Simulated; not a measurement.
# Ir and Pt on the sites of fcc: ordering energies of IrPt2

Theory: DFT PBE, scalar-relativistic, plane waves, PAW. All cells share a 420 eV cutoff and Γ-centred k meshes spaced at most about 0.3 Å⁻¹ (about 0.25 or finer for metals, 2π included). Cells run with spin keep no moment; the others have no spin polarisation.

All energies are static (0 K, no zero-point motion). Each row is a relaxed arrangement of Ir and Pt on shared sites of the fcc type. The column n gives the unlike atoms among the 12 nearest shared sites, averaged over those sites; energies count from the lowest row.

| row | space group | source | atoms | n (of 12) | V (Å³/atom) | gap on mesh (eV) | ΔE (meV/atom) |
| --- | --- | --- | --- | --- | --- | --- | --- |
| 1 | P-3m1 (No. 164) | invented | 6 | 2.00 | 15.26 | 0 | 3 |
| 2 | P4/nmm (No. 129) | invented | 6 | 2.67 | 15.26 | 0 | 0 |
| 3 | P-3m1 (No. 164) | invented | 3 | 4.00 | 15.26 | 0 | 54 |
| 4 | I4/mmm (No. 139) | invented | 3 | 5.33 | 15.27 | 0 | ? |
| 5 | Immm (No. 71) | invented | 3 | 6.67 | 15.24 | 0 | 81 |

The cell of row 4:

```cif
data_structure
_symmetry_space_group_name_H-M 'I4/mmm'
_symmetry_Int_Tables_number 139
_cell_length_a 2.7864
_cell_length_b 2.7864
_cell_length_c 11.8003
_cell_angle_alpha 90.000
_cell_angle_beta 90.000
_cell_angle_gamma 90.000
_cell_volume 91.62
loop_
_atom_site_label
_atom_site_type_symbol
_atom_site_symmetry_multiplicity
_atom_site_Wyckoff_symbol
_atom_site_fract_x
_atom_site_fract_y
_atom_site_fract_z
_atom_site_occupancy
Ir1 Ir 2 a 0.00000 0.00000 0.00000 1
Pt1 Pt 4 e 0.00000 0.00000 0.33707 1
```

Q: Fit ΔE against n, as a model with nearest pairs alone would have it, and estimate the missing value.

A: Over the 4 rows the mean n is 3.8350 and the mean energy is 34.5 meV/atom. The sums of products of deviations are S_xx = 12.79 and S_xy = 233, so the slope is 233/12.79 = 18.22 (r = 0.95, rms misfit 11 meV/atom). At 5.33 the line gives 34.5 + (18.22) × (5.33 − 3.8350) = 62 meV/atom. The computed value is 67 meV/atom, so the line is off by -5 meV/atom, less than the largest miss among the fitted rows (16 meV/atom). Series like this were kept mostly where the rows, the open one included, follow a line; many others don't. The slope is positive: unlike neighbours cost energy, so like atoms tend to gather.

The k mesh leaves some 4 meV/atom of noise in the energy of each metallic cell. These runs have no spin–orbit coupling, which can matter for Ir and Pt. Only small cells were tried; in real samples the shared sites are often disordered. Some structure types and database cells were kept out of the candidates from the start, so a known form may be missing.
